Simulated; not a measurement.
Computed with DFT PBE, scalar-relativistic, plane waves, PAW. All cells share a 420 eV cutoff and Γ-centred k meshes spaced at most about 0.3 Å⁻¹ (2π included). No spin polarisation.

Temperature and zero-point effects are left out.

Compare these two cells of ScAl3As4, each relaxed at this level.

A.

```
CELL_PARAMETERS angstrom
5.83738 0.00000 0.00000
0.00000 5.83738 0.00000
0.00000 0.00000 5.83738
ATOMIC_POSITIONS crystal
Sc 0.00000 0.00000 0.00000
Al 0.50000 0.50000 0.00000
Al 0.50000 0.00000 0.50000
Al 0.00000 0.50000 0.50000
As 0.74127 0.74127 0.25873
As 0.74127 0.25873 0.74127
As 0.25873 0.74127 0.74127
As 0.25873 0.25873 0.25873
```

B.

```
CELL_PARAMETERS angstrom
-2.91762 2.91762 5.83520
2.91762 -2.91762 5.83520
2.91762 2.91762 -5.83520
ATOMIC_POSITIONS crystal
Sc 0.00000 0.00000 0.00000
Al 0.25000 0.75000 0.50000
Al 0.75000 0.25000 0.50000
Al 0.50000 0.50000 0.00000
As 0.39073 0.86827 0.00000
As 0.86827 0.39073 0.00000
As 0.13173 0.13173 0.52245
As 0.60927 0.60927 0.47755
```

**Question.** Which arrangement of the elements on these sites is preferred, and by what margin?

**Answer.** B is lower, by 9 meV/atom. The two share one framework of sites and differ in which element sits where. A has Sc and Al ordered on zinc blende sites, space group P-43m (No. 215), 24.9 Å³/atom and a gap of 1.66 eV on its mesh; B has Sc and Al ordered on zinc blende sites, space group I-42m (No. 121), 24.8 Å³/atom and a gap of 1.61 eV. Counting As atoms around Al and Sc (those within 1.25 times the shortest such distance or 1.15 times the sum of covalent radii, 1.27 where that leaves under three), A and B both have Sc 4, Al 4. Both come from invented guesses. The lowest form computed isn't among them: it has space group P3m1 (No. 156), 23.3 Å³/atom and lies 46 meV/atom below the best shown.

Kohn–Sham gaps at this level usually fall short of measured ones. Cells relaxed within their symmetry can be saddle points.
